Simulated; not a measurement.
All numbers below come from an electronic-structure code, DFT PBE, scalar-relativistic, plane waves, PAW. All cells share a 420 eV cutoff and Γ-centred k meshes spaced about 0.3 Å⁻¹ or finer (0.25 for metals, 2π included). No spin polarisation.

These relaxed cells of Be3Se2O both derive from the zinc-blende structure, more or less distorted, and differ in how Se and O are arranged on its sites.

Cell 1.

```cif
data_structure
_symmetry_space_group_name_H-M 'I-4m2'
_symmetry_Int_Tables_number 119
_cell_length_a 3.3987
_cell_length_b 3.3987
_cell_length_c 13.8471
_cell_angle_alpha 90.000
_cell_angle_beta 90.000
_cell_angle_gamma 90.000
_cell_volume 159.95
loop_
_atom_site_label
_atom_site_type_symbol
_atom_site_symmetry_multiplicity
_atom_site_Wyckoff_symbol
_atom_site_fract_x
_atom_site_fract_y
_atom_site_fract_z
_atom_site_occupancy
Be1 Be 2 d 0.50000 0.00000 0.25000 1
Be2 Be 4 f 0.00000 0.50000 0.05215 1
Se1 Se 4 e 0.00000 0.00000 0.34741 1
O1 O 2 a 0.00000 0.00000 0.00000 1
```

Cell 2.

```cif
data_structure
_symmetry_space_group_name_H-M 'Imm2'
_symmetry_Int_Tables_number 44
_cell_length_a 3.4080
_cell_length_b 10.1704
_cell_length_c 4.6362
_cell_angle_alpha 90.000
_cell_angle_beta 90.000
_cell_angle_gamma 90.000
_cell_volume 160.69
loop_
_atom_site_label
_atom_site_type_symbol
_atom_site_symmetry_multiplicity
_atom_site_Wyckoff_symbol
_atom_site_fract_x
_atom_site_fract_y
_atom_site_fract_z
_atom_site_occupancy
Be1 Be 4 d 0.00000 0.13351 0.20660 1
Be2 Be 2 b 0.50000 0.00000 0.82369 1
Se1 Se 4 d 0.00000 0.33783 0.00174 1
O1 O 2 a 0.00000 0.00000 0.00963 1
```

Q: Which ordering is lower in energy, and by how much?

A: Cell 2 (Imm2) is lower; cell 1 (I-4m2) lies 88 meV/atom higher. Cell 2, 13.4 Å³/atom, gap 1.50 eV on its mesh: Be on a site of symmetry m is surrounded by 1 O at 1.64 Å and 3 Se at 2.20–2.28 Å; around Be on a site of symmetry mm2 lie 2 O at 1.91 Å and 2 Se at 2.22 Å; Se has 4 Be at 2.20–2.28 Å; O has 2 Be at 1.64 Å and 2 Be at 1.91 Å. Cell 1, 13.3 Å³/atom, gap 2.04 eV on its mesh: Be on a site of symmetry -4m2 has 4 Se at 2.17 Å; around Be on a site of symmetry 2mm lie 2 O at 1.85 Å and 2 Se at 2.20 Å; Se has 4 Be at 2.17–2.20 Å; O has 4 Be at 1.85 Å. Another cell of the search lies lower still, by 42 meV/atom.

Kohn–Sham gaps at this level usually fall short of measured ones. Cells relaxed within their symmetry can be saddle points. Other orderings may lie lower.

Cost: 3 of the runs behind this (PBE cell relaxation; inputs of 6 to 12 atoms) needed 2.3 to 3.1 min of wall time each, on one thread of Arm Neoverse V2. Launch command: `dft run input.yaml --threads 1 --pin off --max-ram 2560MiB --backend cpu --events-out ev --progress --plain --runs-dir out`. The hosts were shared with other jobs. The program was a development build.
